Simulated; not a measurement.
**Screening candidate structures of Hf2Pd2Se2Br2O3**

All numbers below come from DFT PBE, scalar-relativistic, plane waves, PAW. The screen uses 420 eV, coarse Γ-centred meshes (up to 0.6 Å⁻¹ on the start cell), Gaussian smearing of 0.15 eV, tolerances of 0.08 eV/Å and 0.8 GPa and 32 steps at most, with the symmetry of each start kept. No spin polarisation. Energies are free energies per atom, good to about 0.1 eV/atom between metallic cells, end volumes are rough, and groups of ends are read at 0.1 Å.

The candidates are elements ordered on the sites of database types and random cells on Wyckoff sites, with guessed sizes.

| # | made from | sites | V start (Å³/atom) |
| --- | --- | --- | --- |
| 1 | ordering on the Dy4Te7 type (Pmm2) | Hf 1c, 1b; Pd 1c, 1b; Se 1c, 1a; Br 1b, 1a; O 1c, 1b, 1d | 20.1 |
| 2 | ordering on the Hg4I7 type (P2) | Hf 2e; Pd 2e; Se 2e; Br 1b, 1a; O 2e, 1c | 20.1 |
| 3 | ordering on the Nd4S7 type (Cmm2) | Hf 4d; Pd 4e; Se 4d; Br 4e; O 2a, 4c | 20.1 |
| 4 | ordering on the Dy5S7 type (Cm) | Hf 2a, 2a; Pd 2a, 2a; Se 2a, 2a; Br 2a, 2a; O 2a, 2a, 2a | 20.1 |
| 5 | ordering on the Er6I7 type (Cm) | Hf 2a, 2a; Pd 2a, 2a; Se 2a, 2a; Br 2a, 2a; O 2a, 2a, 2a | 20.1 |
| 6 | ordering on the Hg4I7 type (C2) | Hf 4c; Pd 4c; Se 4c; Br 2b, 2a; O 4c, 2a | 20.1 |
| 7 | ordering on the Nd4S7 type (Cm) | Hf 4b; Pd 2a, 2a; Se 4b; Br 2a, 2a; O 2a, 4b | 20.1 |
| 8 | random sites (Amm2) | Hf 4d; Pd 4e; Se 4c; Br 2a, 2b; O 4e, 2a | 19.8 |
| 9 | ordering on the TaSe2 type (P3m1) | Hf 1b, 1c; Pd 1c, 1c; Se 1c, 1a; Br 1a, 1a; O 1a, 1b, 1c | 20.1 |
| 10 | random sites (P6_3cm) | Hf 2a, 2a; Pd 4b; Se 4b; Br 4b; O 6c | 22.6 |
| 11 | ordering on the Ca3Zn2Cu2P4 type (P-3m1) | Hf 2d; Pd 2d; Se 2d; Br 2d; O 1a, 2c | 20.1 |
| 12 | ordering on the Dy4Te7 type (P-4m2) | Hf 2g; Pd 2g; Se 2g; Br 1c, 1d; O 2g, 1a | 20.1 |
| 13 | ordering on the FeCl2 type (P3m1) | Hf 1a, 1a; Pd 1a, 1a; Se 1c, 1c; Br 1b, 1c; O 1b, 1b, 1c | 20.1 |
| 14 | ordering on the Ca2Eu2In3Ge4 type (C2/m) | Hf 4i; Pd 4i; Se 4i; Br 4i; O 2c, 4i | 20.1 |
| 15 | ordering on the Ba3In2Cl2O5 type (Immm) | Hf 4i; Pd 4i; Se 4j; Br 4i; O 4j, 2a | 20.1 |
| 16 | ordering on the GeS2 type (Pmm2) | Hf 1a, 1d; Pd 1a, 1d; Se 1b, 1b; Br 1b, 1b; O 1c, 1c, 1c | 20.1 |
| 17 | ordering on the Sm2Ge2O7 type (P1) | Hf 1a, 1a; Pd 1a, 1a; Se 1a, 1a; Br 1a, 1a; O 1a, 1a, 1a | 20.1 |
| 18 | ordering on the TmIO type (Pmm2) | Hf 1c, 1b; Pd 1c, 1b; Se 1c, 1b; Br 1c, 1b; O 1d, 1d, 1a | 20.1 |
| 19 | random sites (Pmm2) | Hf 2h; Pd 1d, 1b; Se 2h; Br 1d, 1b; O 2f, 1a | 24.4 |
| 20 | ordering on the Mn3Co4Ge6 type (Cm) | Hf 4b; Pd 2a, 2a; Se 2a, 2a; Br 2a, 2a; O 2a, 4b | 20.1 |
| 21 | ordering on the Ho5S7 type (Cm) | Hf 2a, 2a; Pd 2a, 2a; Se 2a, 2a; Br 2a, 2a; O 2a, 2a, 2a | 20.1 |
| 22 | ordering on the Hg4I7 type (Pm) | Hf 1a, 1a; Pd 2c; Se 2c; Br 1b, 1a; O 2c, 1a | 20.1 |
| 23 | ordering on the SiS2 type (P1) | Hf 1a, 1a; Pd 1a, 1a; Se 1a, 1a; Br 1a, 1a; O 1a, 1a, 1a | 20.1 |
| 24 | random sites (Pmmn) | Hf 4c; Pd 4f; Se 4d; Br 4e; O 4e, 2b | 23.4 |
| 25 | ordering on the Nd4S7 type (P2) | Hf 2e; Pd 2e; Se 1a, 1b; Br 2e; O 2e, 1c | 20.1 |
| 26 | ordering on the SiS2 type (Cm) | Hf 4b; Pd 4b; Se 2a, 2a; Br 2a, 2a; O 2a, 2a, 2a | 20.1 |
| 27 | ordering on the Nd4S7 type (P1) | Hf 1a, 1a; Pd 1a, 1a; Se 1a, 1a; Br 1a, 1a; O 1a, 1a, 1a | 20.1 |
| 28 | ordering on the Nd4S7 type (Cm) | Hf 4b; Pd 2a, 2a; Se 2a, 2a; Br 4b; O 2a, 4b | 20.1 |
| 29 | ordering on the Y5S7 type (Cm) | Hf 2a, 2a; Pd 2a, 2a; Se 2a, 2a; Br 2a, 2a; O 2a, 2a, 2a | 20.1 |
| 30 | random sites (Amm2) | Hf 2a, 2a; Pd 4c; Se 4e; Br 4e; O 4d, 2a | 24.3 |

Question: Which candidates end lowest after the short relaxation, and how do the others rank?

Answer: The lowest end has space group Cm (No. 8) and 22.4 Å³/atom; only candidate 4 reaches it. The lowest start before relaxing, candidate 18, ends 0.40 eV/atom higher, so unrelaxed energies would have misled.

```csv
#,E start (eV/atom),E end (eV/atom),end group,V end (Å³/atom),finished,same end as
4,1.03,0.00,Cm,22.4,yes,-
17,2.22,0.13,P1,20.3,yes,-
28,1.15,0.15,Cm,22.9,yes,-
3,1.57,0.16,Cmm2,24.1,yes,-
5,1.60,0.19,Cm,23.0,yes,-
1,1.17,0.19,Pmm2,19.4,yes,-
11,2.08,0.21,P-3m1,18.6,yes,-
16,1.99,0.23,Pmm2,22.0,yes,-
27,1.35,0.23,P1,21.4,stopped early,-
25,1.52,0.23,P2,23.1,yes,-
9,1.48,0.23,P3m1,21.0,yes,-
7,1.48,0.28,Cm,22.3,stopped early,-
29,1.29,0.28,Cm,20.5,yes,-
26,3.57,0.32,Cm,28.8,yes,-
22,1.98,0.33,Pm,24.9,stopped early,-
23,2.61,0.36,P1,18.7,stopped early,-
6,1.81,0.37,C2,31.4,yes,-
18,0.69,0.40,Pmm2,20.2,yes,-
15,1.46,0.40,Immm,23.9,yes,-
2,2.31,0.44,P2,20.3,stopped early,-
14,2.18,0.44,C2/m,19.4,yes,-
21,1.58,0.45,Cm,22.6,stopped early,-
30,2.48,0.52,Amm2,22.3,yes,-
20,1.96,0.63,Cm,22.3,stopped early,-
13,1.41,0.65,P3m1,18.9,yes,-
8,5.98,0.78,Amm2,23.0,stopped early,-
24,2.51,0.92,Pmmn,24.0,yes,-
10,1.66,1.04,P6_3cm,19.1,yes,-
12,1.59,1.14,P-4m2,18.3,yes,-
19,4.73,1.72,Pmm2,31.5,yes,-
```

Energies count from the lowest end; groups are read at 0.1 Å. Cells stopped early, at the step cap or the time limit, are upper bounds. Ends are matched loosely, so a merged end can be a slightly distorted copy, and ends listed apart can be strained forms of one structure.

Weakly bound directions are ill-defined at this level, which has no dispersion term (Cmm2), and this can change margins and order among such cells. Spin–orbit coupling, which can matter for Hf, is left out. The runs shown took about 140 CPU minutes on Intel(R) Xeon(R) 6975P-C (Granite Rapids), a shared host. Some types were kept out of the candidates beforehand, so the set may lack a known form.
